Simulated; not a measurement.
## Structure search for SrMgTa₃Sb

The calculation used DFT PBE, scalar-relativistic, plane waves, PAW. Settings: cutoff 420 eV, Γ-centred meshes spaced at most about 0.3 Å⁻¹, and about 0.25 Å⁻¹ or finer for metals (2π included), Gaussian smearing. No spin polarisation.

Energies over the elements count from the elements' standard structures at the same level, with no fitted energy shifts.

Temperature and zero-point effects are left out. Larger cells and other orderings weren't all tried, so the list isn't exhaustive. These runs have no spin–orbit coupling, which can matter for Sb and Ta.

Invented guesses were relaxed alike, and ends that match in structure were merged. ΔE counts from the first row. Coordination counts Mg, Sr or Ta atoms around Sb (for each partner element, those within 1.25 times its shortest distance or 1.15 times the sum of covalent radii, where it is the nearest in units of that sum or under 1.3; a plus sign parts groups by distance over the sum of covalent radii). The ends were matched against large subsets of the Crystallography Open Database and the Materials Project, so a missing match doesn't prove that a structure is unreported.

```json
{"#": "1", "reached from": "LaAlCuNi3 type (P2/m)", "type and space group": "P2/m (No. 10)", "atoms": "6", "Å³/atom": "24.3", "coordination": "Sb 6+6", "ΔE (meV/atom)": "0", "gap on mesh (eV)": "0.00", "in databases": "no match"}
{"#": "2", "reached from": "a relaxed cell, shaken at random and relaxed again", "type and space group": "P-6 (No. 174)", "atoms": "6", "Å³/atom": "23.1", "coordination": "Sb 9+3", "ΔE (meV/atom)": "35", "gap on mesh (eV)": "0.00", "in databases": "no match"}
{"#": "3", "reached from": "LaMnAlNi3 type (P-6m2)", "type and space group": "P-6m2 (No. 187)", "atoms": "6", "Å³/atom": "23.3", "coordination": "Sb 9+3", "ΔE (meV/atom)": "47", "gap on mesh (eV)": "0.00", "in databases": "no match"}
{"#": "4", "reached from": "random cell", "type and space group": "P4mm (No. 99)", "atoms": "6", "Å³/atom": "27.2", "coordination": "Sb 8", "ΔE (meV/atom)": "102", "gap on mesh (eV)": "0.00", "in databases": "no match"}
```

The lowest: Space group P2/m (No. 10), monoclinic, a = 5.750 Å, b = 4.675 Å, c = 6.019 Å, β = 115.7°. Around Sr lie 6 Ta at 3.42–3.56 Å, 4 Mg at 3.71 Å, 4 Sb at 3.81 Å and 4 Ta at 3.91 Å; Mg is surrounded by 6 Ta at 3.01–3.09 Å, 2 Sb at 3.14 Å and 4 Sr at 3.71 Å; Ta on a site of symmetry m has 3 Ta at 2.74–2.86 Å, 2 Sb at 2.93 Å, 2 Mg at 3.09 Å, 3 Sr at 3.42–3.56 Å and 1 Ta at 3.53 Å; Ta on a site of symmetry 2/m has 4 Ta at 2.74 Å, 2 Sb at 2.88 Å, 2 Mg at 3.01 Å and 4 Sr at 3.91 Å; around Sb lie 6 Ta at 2.88–2.93 Å, 2 Mg at 3.14 Å and 4 Sr at 3.81 Å. Its energy over the elements is +0.24 eV/atom. It can't be a ground state, since the elements alone are lower. An observed structure of this formula, if there is one, may be missing.

```
CELL_PARAMETERS angstrom
5.75038 0.00000 0.00000
0.00000 4.67492 0.00000
-2.60559 0.00000 5.42536
ATOMIC_POSITIONS crystal
Sr 0.00000 0.00000 0.50000
Mg 0.50000 0.50000 0.50000
Ta 0.34059 0.00000 0.12785
Ta 0.65941 0.00000 0.87215
Ta 0.50000 0.50000 0.00000
Sb 0.00000 0.50000 0.00000
```

The second: Space group P-6 (No. 174), hexagonal, a = 5.659 Å, c = 5.004 Å. Sr is surrounded by 3 Mg at 3.27 Å, 3 Sb at 3.27 Å, 6 Ta at 3.65 Å and 6 Ta at 3.91 Å; around Mg lie 6 Ta at 2.99 Å, 3 Sr at 3.27 Å and 3 Sb at 3.27 Å; Ta is surrounded by 4 Ta at 2.82–2.87 Å, 2 Mg at 2.99 Å, 2 Sb at 3.00 Å, 2 Sr at 3.65 Å and 2 Sr at 3.91 Å; around Sb lie 6 Ta at 3.00 Å, 3 Sr at 3.27 Å and 3 Mg at 3.27 Å. Counting Mg, Sr or Ta atoms around Sb, the first has Sb 6+6 and the second has Sb 9+3. Cells relaxed within their symmetry can be saddle points. Some types were kept out of the candidates beforehand, so the set may lack a known form.
